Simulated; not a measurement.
This run works on a proposed trial structure, not on a known crystal.

Input and command of a plane-wave DFT calculation:

```yaml
crystal:
  lattice:
    - [3.9374454704, 0.0, 0.0]
    - [-1.9687227352, 3.4099278034, 0.0]
    - [0.0, 0.0, 14.2170351906]
  atoms:
    - { symbol: Be, position: [0.6666666667, 0.3333333333, 0.7120762353] }
    - { symbol: Be, position: [0.0, 0.0, 0.7381425719] }
    - { symbol: Be, position: [0.992647004, 0.6557040157, 0.8533930464] }
    - { symbol: Be, position: [0.6630570116, 0.007352996, 0.8533930464] }
    - { symbol: Be, position: [0.3442959843, 0.3369429884, 0.8533930464] }
    - { symbol: Be, position: [0.3333333333, 0.6666666667, 0.735490511] }
    - { symbol: Zn, position: [0.0, 0.0, 0.2472994763] }
    - { symbol: Zn, position: [0.6666666667, 0.3333333333, 0.0017825611] }
    - { symbol: Zn, position: [0.3333333333, 0.6666666667, 0.4845676821] }
    - { symbol: Se, position: [0.3333333333, 0.6666666667, 0.3110243976] }
    - { symbol: Se, position: [0.6666666667, 0.3333333333, 0.5499924464] }
    - { symbol: Se, position: [0.0, 0.0, 0.0734449792] }
basis:
  ecutwfc: 500
kpoints:
  mp_grid: { grid: [12, 12, 4] }
  band_path:
    path:
      - [[0.0, 0.0, 0.0], [0.5, 0.0, 0.0], [0.33333333, 0.33333333, 0.0], [0.0, 0.0, 0.0], [0.0, 0.0, 0.5], [0.5, 0.0, 0.5], [0.33333333, 0.33333333, 0.5], [0.0, 0.0, 0.5]]
      - [[0.5, 0.0, 0.5], [0.5, 0.0, 0.0]]
      - [[0.33333333, 0.33333333, 0.5], [0.33333333, 0.33333333, 0.0], [0.33333333, 0.33333333, -0.5]]
    npoints: 10
hamiltonian:
  xc: r2scan
scf:
  occupations: { method: gaussian, width: 0.1 }
  n_extra_bands: 30
output:
  forces: true
  stress: true
  eigenvalues: true
  populations: true
  dos: { projected: true, de: 0.02, nscf_kmesh: { grid: [15, 15, 5] } }
  bader: false
  write_density: true
  write_potential: true
  elf: true
  volumetric_format: npy
```

```bash
dft run input.yaml --threads 1 --pin off --max-ram 2560MiB --backend cpu --events-out ev --progress --plain --runs-dir out
```

Processor: Intel(R) Xeon(R) 6975P-C (Granite Rapids), 1 thread, on a host shared with other jobs.

How long does it run, and how much memory does it take?

About 9.1 min, peak memory 2 GiB. It solves 78 bands at 102 k points (after reduction by symmetry) with about 4821 plane waves, in 9 SCF iterations.
